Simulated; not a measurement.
## Structure optimisation: chromium, simple cubic

Method: DFT, RPBE, plane waves (420 eV) with PAW, scalar-relativistic. The PAW files were generated under PBE, with cores re-solved for the functional.

k-point mesh 13×13×13, Fermi-Dirac smearing 0.1 eV, no spin polarisation. Cell and atoms relax.

Starting structure:

```yaml
crystal:
  lattice:
    - [2.3484326893, 0.0, 0.0]
    - [0.0, 2.3484326893, 0.0]
    - [0.0, 0.0, 2.3484326893]
  atoms:
    - { symbol: Cr, position: [0.0, 0.0, 0.0] }
hamiltonian:
  xc: rpbe
  pseudopotentials:
    kind: paw
    paw:
      Cr: "pseudopotentials/Cr.paw"
basis:
  ecutwfc: 420
  fft_grid_basis: typed
kpoints:
  mp_grid: { grid: [13, 13, 13], shift: [0, 0, 0] }
magnetization:
  spin_polarized: false
scf:
  occupations: { method: fermi_dirac, width: 0.1 }
relax:
  max_steps: 60
  f_tol: 0.01
  cell: {}
```

Task: What cell does the relaxation end in?

Result: Pm-3m with a = 2.358 Å; 13.10 Å³ per atom against 12.95 at the start (1.2 %).

Task: How much energy does the relaxation gain?

Result: 1.0 meV per atom.

Spin polarisation is off here; a magnetic state may lie lower.

Timing: the RPBE relaxation behind this took 1.5 s (wall time) on 2 threads (processor not recorded). The program was a development build.
